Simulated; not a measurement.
LuPO4 in the zircon structure

The computed numbers are results of PBE, scalar-relativistic (no spin polarisation) in a plane-wave PAW code at 420 eV, Γ-centred 6×6×6 mesh, 0.05 eV Gaussian smearing; PAW files: the program's generated set soft_2.

```
P Lu O
1.0
    -3.44114    3.44114    2.99860
     3.44114   -3.44114    2.99860
     3.44114    3.44114   -2.99860
P Lu O
2 2 8
Cartesian
  0.0000 0.0000 2.9986
  3.4411 0.0000 1.4993
  0.0000 3.4411 1.4993
  0.0000 0.0000 0.0000
  3.4411 2.2310 -0.9777
  3.4411 1.2101 2.4770
  3.4411 -1.2101 2.4770
  0.0000 1.2101 2.0209
  1.2101 0.0000 3.9763
  4.6513 0.0000 0.5216
  2.2310 0.0000 0.5216
  2.2310 3.4411 0.9777
```

The start was a prototype's sites filled with these elements; the Crystallography Open Database holds the compound in this structure.

Which orbitals make up the states within about 0.6 eV of each band edge?

Valence edge: O 2p 93 %. Conduction edge: Lu 5d 36 %, Lu 6s 23 %, O 2s 16 %. Shares are among the projected shells; the gap is 5.83 eV.

Density of states (tetrahedra, averaged over 0.5 eV; states/eV per cell of 12 atoms; energy in eV from the Fermi level; projections on Löwdin-orthogonalised atomic orbitals, summed over sites):

```csv
E,total,Lu 4f,O 2p,Lu 5d,P 3p,O 2s,Lu 6s
-5.60,10.1,1.4,7.7,0.5,0.1,0.0,0.1
-5.10,38.1,30.0,7.4,0.4,0.1,0.0,0.0
-4.60,29.2,20.5,7.8,0.4,0.1,0.1,0.0
-4.10,11.5,2.0,8.7,0.4,0.1,0.0,0.0
-3.60,9.8,0.8,8.5,0.4,0.0,0.0,0.0
-3.10,8.8,0.4,8.2,0.1,0.0,0.0,0.0
-2.60,0.0,0.0,0.0,0.0,0.0,0.0,0.0
-2.10,0.0,0.0,0.0,0.0,0.0,0.0,0.0
-1.60,0.0,0.0,0.0,0.0,0.0,0.0,0.0
-1.10,0.0,0.0,0.0,0.0,0.0,0.0,0.0
-0.60,0.0,0.0,0.0,0.0,0.0,0.0,0.0
-0.10,0.0,0.0,0.0,0.0,0.0,0.0,0.0
0.40,0.0,0.0,0.0,0.0,0.0,0.0,0.0
0.90,0.0,0.0,0.0,0.0,0.0,0.0,0.0
1.40,0.0,0.0,0.0,0.0,0.0,0.0,0.0
1.90,0.0,0.0,0.0,0.0,0.0,0.0,0.0
2.40,0.0,0.0,0.0,0.0,0.0,0.0,0.0
2.90,0.0,0.0,0.0,0.0,0.0,0.0,0.0
3.40,1.1,0.0,0.1,0.6,0.1,0.1,0.1
3.90,6.0,0.0,0.4,4.2,0.5,0.3,0.2
4.40,6.2,0.0,0.4,3.9,0.4,0.6,0.2
4.90,9.6,0.0,0.8,5.8,0.8,1.1,0.3
```

The conduction edge mixes several shells, so no single label fits the gap.

Semilocal functionals underestimate band gaps, commonly by a third or more. No spin–orbit coupling, a notable omission for heavy elements.

The PBE single point behind this (12 atoms in its input) took 31 s of wall time on 4 threads of Arm Neoverse V2, with a peak memory of 0.96 GiB. The command was `dft run input.yaml --threads 4 --pin off --max-ram 8192MiB --backend cpu --events-out ev --progress --plain --runs-dir out`. The host was shared, and the program was a development build.
